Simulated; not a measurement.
## Elastic constants of Ga$_{2}$AsN: input and output

Level of theory: DFT PBEsol, scalar-relativistic, plane waves, PAW.

Launched with:
```bash
dft run input.yaml --threads 2 --pin off --max-ram 7168MiB --backend cpu --events-out ev --progress --plain --runs-dir out
```

Input (bare energies are in eV):
```yaml
crystal:
  lattice:
    - [1.7861569566, 1.0312381997, 6.0235911119]
    - [-1.7861569566, 1.0312381997, 6.0235911119]
    - [0.0, -2.0624763994, 6.0235911119]
  atoms:
    - { symbol: Ga, position: [-0.0169302778, -0.0169302778, -0.0169302778] }
    - { symbol: Ga, position: [0.5136911686, 0.5136911686, 0.5136911686] }
    - { symbol: As, position: [0.3778033366, 0.3778033366, 0.3778033366] }
    - { symbol: "N", position: [0.8754357725, 0.8754357725, 0.8754357725] }
basis:
  ecutwfc: 420
kpoints:
  mp_grid: { grid: [12, 12, 12] }
hamiltonian:
  xc: pbesol
scf:
  occupations: { method: fermi_dirac, width: 0.15 }
output:
  forces: true
  stress: true
  eigenvalues: true
elastic:
  mode: relaxed_ion
  amplitude: 0.005
  stencil: two_point
```

From the output:
```
--- Elastic constants: 3 strain directions × 2 members + reference (group order 6) ---
  dense FFT box of the reference and of every strained cell: 45×45×45
  strains applied: 11, 33, 23; error gains: componentwise 1.00 (the most a stress slope's error grows in a printed constant), spectral 1.41 (1 for all six strains in a standard setting)
  reference relaxed by the batch: 3 steps; max|allowed force component| 6.63e-4 eV/Å at the deck's positions, 2.20e-5 at the last accepted step, 2.20e-5 by the solve of record
  largest displacement 5.7e-5 Å; the constants are those of the deck's cell at these positions:
  atoms:
    - { symbol: Ga, position: [-0.016928087557498955, -0.016928087557498955, -0.016928087557498955] }
    - { symbol: Ga, position: [0.5136880260120135, 0.5136880260120135, 0.5136880260120135] }
    - { symbol: As, position: [0.3778026931204211, 0.3778026931204211, 0.3778026931204211] }
    - { symbol: N, position: [0.8754373683250644, 0.8754373683250644, 0.8754373683250644] }
  C = ∂σ_k/∂η_j (tension-positive GPa; Voigt order 11 22 33 23 13 12):
       148.972     66.327     56.651    -14.911     -0.000     -0.000
        66.327    148.972     56.651     14.911     -0.000     -0.000
        56.666     56.666    206.879     -0.000     -0.000     -0.000
       -14.910     14.910      0.000     42.314      0.000     -0.000
        -0.000      0.000      0.000      0.000     42.314    -14.910
         0.000     -0.000      0.000      0.000    -14.911     41.323
  reference stress σ⁰ (GPa):      0.002      0.002     -0.009      0.000      0.000      0.000
  C* (energy form; C + prestress term) asymmetry max|C*_kj − C*_jk| = 4.728e-3 GPa — a small one proves nothing (zero by symmetry where the batch's group is 432, −43m or m−3m); a large one is finite-difference/SCF noise where every solve ...
  moduli (Voigt/Reuss/Hill, GPa): K = 96.01/94.73/95.37   G = 46.87/40.09/43.48   E = 113.23   ν = 0.302
  mechanically stable: yes (min eigenvalue of sym C = 26.90 GPa)
  strain η (Voigt 11):  stress-route row diagonal C_11 = 148.97 GPa, energy-path curvature d²(F+E_count+ΔE)/dδ²/Ω₀ = 148.96 GPa
         δ    σ_11 (GPa) F (eV) n_scf n_hpsi n_pw
    -5.000e-3      -0.7525      -12678.2855420       7  211764   1312   relax 6 steps, max|allowed force component| 1.27e-5 eV/Å
     5.000e-3       0.7372      -12678.2855425       7  211189   1326   relax 5 steps, max|allowed force component| 1.55e-5 eV/Å
  strain η (Voigt 33):  stress-route row diagonal C_33 = 206.88 GPa, energy-path curvature d²(F+E_count+ΔE)/dδ²/Ω₀ = 206.94 GPa
         δ    σ_33 (GPa) F (eV) n_scf n_hpsi n_pw
    -5.000e-3      -1.0601      -12678.2852156       8   86952   1314   relax 4 steps, max|allowed force component| 8.25e-6 eV/Å
     5.000e-3       1.0087      -12678.2852771       8   87613   1326   relax 5 steps, max|allowed force component| 2.76e-6 eV/Å
  strain η (Voigt 23):  stress-route row diagonal C_44 = 42.31 GPa, energy-path curvature d²(F+E_count+ΔE)/dδ²/Ω₀ = 42.33 GPa
         δ    σ_23 (GPa) F (eV) n_scf n_hpsi n_pw
    -5.000e-3      -0.2129      -12678.2861043       7  210861   1319   relax 7 steps, max|allowed force component| 1.85e-5 eV/Å
     5.000e-3       0.2102      -12678.2861046       6  196853   1320   relax 4 steps, max|allowed force component| 3.71e-5 eV/Å
```

The run took 21 min on 2 threads of Arm Neoverse V2 (shared host), peak memory 1.1 GiB.

The cell was built by swapping an element in a database structure (itself possibly hypothetical) and relaxing; it need not be the stable form of this composition. In a metal, frequencies and elastic constants depend on the k mesh and the smearing, soft modes and shear constants most.